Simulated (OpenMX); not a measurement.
Crystal: TiO.

```
CELL_PARAMETERS angstrom
3.00939 0.00000 0.00000
0.00000 3.00939 0.00000
0.00000 0.00000 3.68042
ATOMIC_POSITIONS crystal
Ti 0.00000 0.00000 0.00000
O 0.00000 0.00000 0.50000
```

The cell was built by a generator and needn't be a form met in nature.

Base run:

- Program: OpenMX 3.8.5
- Functional: PBE
- Potentials or basis: OpenMX 2013 PBE set, Ti7.0-s3p2d2, O6.0-s2p2d1, grid cutoff 400 Ry
- k mesh: 7 × 7 × 5
- Occupations: fermi-dirac, width 0.05 eV
- Spin: no spin polarisation

Its results: band gap on the k mesh none (metal or under the smearing width); pressure 0.0 GPa.

Question: The run is repeated on the same cell with these changes: dispersion from none to D3(BJ). What comes out?

Answer: Band gap on the k mesh none (metal or under the smearing width); pressure -2.5 GPa.

Dispersion adds attraction, which lowers the pressure at fixed volume and, as a term added to the energy, leaves the levels alone.

Caveats: the basis of atomic orbitals isn't converged, which shifts pressures, moduli and gaps; semilocal functionals often make such compounds metallic where correlation or magnetic order opens a gap, which also shifts bond lengths; pairwise dispersion overbinds metals, which lowers pressure and volume (some runs).

Wall-clock times with 2 atoms in the input: PBE single point, 52 s; PBE+D3(BJ) single point, 52 s. They ran on one thread of Arm Neoverse V1. The times give a sense of scale, and aren't a controlled comparison. The hosts were shared with other jobs.
